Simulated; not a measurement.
The calculation used DFT PBE, scalar-relativistic, plane waves, PAW. Settings: cutoff 420 eV, Γ-centred meshes spaced at most about 0.3 Å⁻¹, and about 0.25 Å⁻¹ or finer for metals (2π included), Gaussian smearing. No spin polarisation in the final relaxations.

These are static total energies at zero pressure.

Two relaxed structures of Nb2MoS6:

A.

```yaml
crystal:
  lattice:
    - [5.74339, 0.00000, 0.00000]
    - [-2.87169, 4.97392, 0.00000]
    - [0.00000, 0.00000, 6.67043]
  atoms:
    - { symbol: Nb, position: [0.66667, 0.33333, 0.00000] }
    - { symbol: Nb, position: [0.33333, 0.66667, 0.00000] }
    - { symbol: Mo, position: [0.00000, 0.00000, 0.00000] }
    - { symbol: S, position: [0.67038, 0.67038, 0.23312] }
    - { symbol: S, position: [0.32962, 0.00000, 0.23312] }
    - { symbol: S, position: [0.00000, 0.32962, 0.23312] }
    - { symbol: S, position: [0.00000, 0.67038, 0.76688] }
    - { symbol: S, position: [0.67038, 0.00000, 0.76688] }
    - { symbol: S, position: [0.32962, 0.32962, 0.76688] }
```

B.

```yaml
crystal:
  lattice:
    - [3.32951, 0.00000, 0.00000]
    - [-1.66475, 2.88344, 0.00000]
    - [0.00000, 0.00000, 19.76512]
  atoms:
    - { symbol: Nb, position: [0.00000, 0.00000, 0.33133] }
    - { symbol: Nb, position: [0.00000, 0.00000, 0.66867] }
    - { symbol: Mo, position: [0.00000, 0.00000, 0.00000] }
    - { symbol: S, position: [0.33333, 0.66667, 0.07647] }
    - { symbol: S, position: [0.33333, 0.66667, 0.41037] }
    - { symbol: S, position: [0.33333, 0.66667, 0.74771] }
    - { symbol: S, position: [0.66667, 0.33333, 0.25229] }
    - { symbol: S, position: [0.66667, 0.33333, 0.58963] }
    - { symbol: S, position: [0.66667, 0.33333, 0.92353] }
```

Question: Which placement of the atoms is lower in energy, and by how much?

Answer: A is lower, by 11 meV/atom. The two share one framework of sites and differ in which element sits where. A has space group P-31m (No. 162), 21.2 Å³/atom and no gap on its mesh; B has space group P-3m1 (No. 164), 21.1 Å³/atom and no gap. Counting S atoms around Mo and Nb (those within 1.25 times the shortest such distance or 1.15 times the sum of covalent radii), A and B both have Nb 6, Mo 6. Both come from invented guesses.

For metals, differences of a few meV/atom aren't resolved. Weakly bound directions are ill-defined at this level, which has no dispersion term (P-31m, P-3m1), and this can change margins and order among such cells. With atoms moved at random, P-3m1 came back. Other cells relaxed within their symmetry can be saddle points.

Run times: two of the runs behind this (PBE cell relaxation; inputs of 9 atoms) took 3.5 min of wall time each, on one thread of AMD EPYC 7R43 (Zen 3). Launch command: `dft run input.yaml --threads 1 --pin off --max-ram 2560MiB --backend cpu --events-out ev --progress --plain --runs-dir out`. The hosts were shared, so the times are rough. The program was a development build.
